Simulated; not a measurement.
Molecular dynamics on a 1×1×1 supercell (4 atoms) of Na₃Bi (BiF3 type), relaxed with r2SCAN. Forces come from r2SCAN: Langevin thermostat and barostat (NPT), 300 K, steps of 1.5 fs. Spin polarisation is off, nuclei are classical, and the run is far too short for thermal averages. The structure comes from a prototype and may be hypothetical.

```yaml
crystal:
  lattice:
    - [0.0, 3.8018740006, 3.8018740006]
    - [3.8018740006, 0.0, 3.8018740006]
    - [3.8018740006, 3.8018740006, 0.0]
  atoms:
    - { symbol: Na, position: [0.25, 0.25, 0.25] }
    - { symbol: Na, position: [0.75, 0.75, 0.75] }
    - { symbol: Na, position: [0.5, 0.5, 0.5] }
    - { symbol: Bi, position: [0.0, 0.0, 0.0] }
kpoints:
  mp_grid: { grid: [4, 4, 4] }
hamiltonian:
  xc: r2scan
scf:
  occupations: { method: fermi_dirac, width: 0.026 }
md:
  ensemble: npt_langevin
  temperature: 300
  timestep: 1.5
  n_steps: 30
  initial_velocities: maxwell_boltzmann
  seed: 4565
```

Run as `dft run input.yaml --threads 4 --pin off --max-ram 3686MiB --backend cpu --events-out ev --progress --plain --runs-dir out`. It took 2.5 min on 4 threads of Arm Neoverse V2 (shared host); peak host memory 0.85 GiB.

```
step  t (fs)  T (K)  free energy F from step 0 (meV/atom)  kinetic energy (meV/atom)  pressure (GPa)  volume (Å³/atom)  largest force (eV/Å)
   0       0    225                                   0.0                       29.1            0.14             27.48                  0.00
   1     1.5    236                                   0.1                       30.4            0.14             27.48                  0.02
   2       3    262                                   0.2                       33.9            0.15             27.48                  0.05
   3     4.5    261                                   0.5                       33.7            0.15             27.49                  0.07
   4       6    249                                   0.8                       32.1            0.14             27.51                  0.10
   5     7.5    233                                   1.3                       30.2            0.12             27.53                  0.12
   6       9    234                                   1.8                       30.3            0.11             27.55                  0.14
   7    10.5    224                                   2.4                       29.0            0.09             27.58                  0.16
   8      12    261                                   3.1                       33.7            0.10             27.60                  0.18
   9    13.5    243                                   3.8                       31.4            0.08             27.63                  0.20
  10      15    242                                   4.6                       31.2            0.08             27.65                  0.22
  11    16.5    263                                   5.5                       33.9            0.09             27.66                  0.24
  12      18    250                                   6.4                       32.3            0.09             27.67                  0.25
  13    19.5    223                                   7.3                       28.8            0.08             27.67                  0.27
  14      21    246                                   8.3                       31.8            0.09             27.70                  0.29
  15    22.5    240                                   9.4                       31.0            0.08             27.72                  0.30
  16      24    212                                  10.5                       27.4            0.07             27.74                  0.32
  17    25.5    153                                  11.6                       19.7            0.04             27.76                  0.33
  18      27    124                                  12.5                       16.1            0.02             27.78                  0.34
  19    28.5    145                                  13.3                       18.7            0.02             27.81                  0.35
  20      30    163                                  14.3                       21.0            0.01             27.86                  0.36
  21    31.5    151                                  15.1                       19.5           -0.02             27.90                  0.36
  22      33    205                                  15.9                       26.5           -0.03             27.96                  0.37
  23    34.5    189                                  16.7                       24.4           -0.06             28.01                  0.38
  24      36    203                                  17.5                       26.2           -0.09             28.08                  0.39
  25    37.5    191                                  18.3                       24.7           -0.13             28.15                  0.39
  26      39    198                                  19.2                       25.7           -0.16             28.22                  0.40
  27    40.5    173                                  20.2                       22.4           -0.21             28.28                  0.41
  28      42    176                                  21.1                       22.7           -0.24             28.34                  0.42
  29    43.5    158                                  21.8                       20.4           -0.28             28.40                  0.42
  30      45    142                                  22.3                       18.3           -0.31             28.46                  0.42
```

The temperature starts at 225 K, is lowest at step 18 (124 K, 27 fs) and ends at 142 K. The thermostat hasn't had time to restore it. The atoms start on their lattice sites with kinetic energy alone, so much of it first passes into potential energy. The first value is 3/4 of the setting, since velocities are drawn without the motion of the centre of mass and T is counted over all atoms.

Positions (Å) and forces (eV/Å) at step 30:
```
cell (Å): 0.000 3.847 3.847; 3.847 0.000 3.847; 3.847 3.847 0.000
Na   2.178   1.883   1.877    -0.407   0.025   0.104
Na   5.743   5.841   5.738     0.106  -0.173   0.119
Na   3.875   3.695   3.955     0.106   0.088  -0.093
Bi  -0.014   0.028   0.042     0.195   0.060  -0.130
```
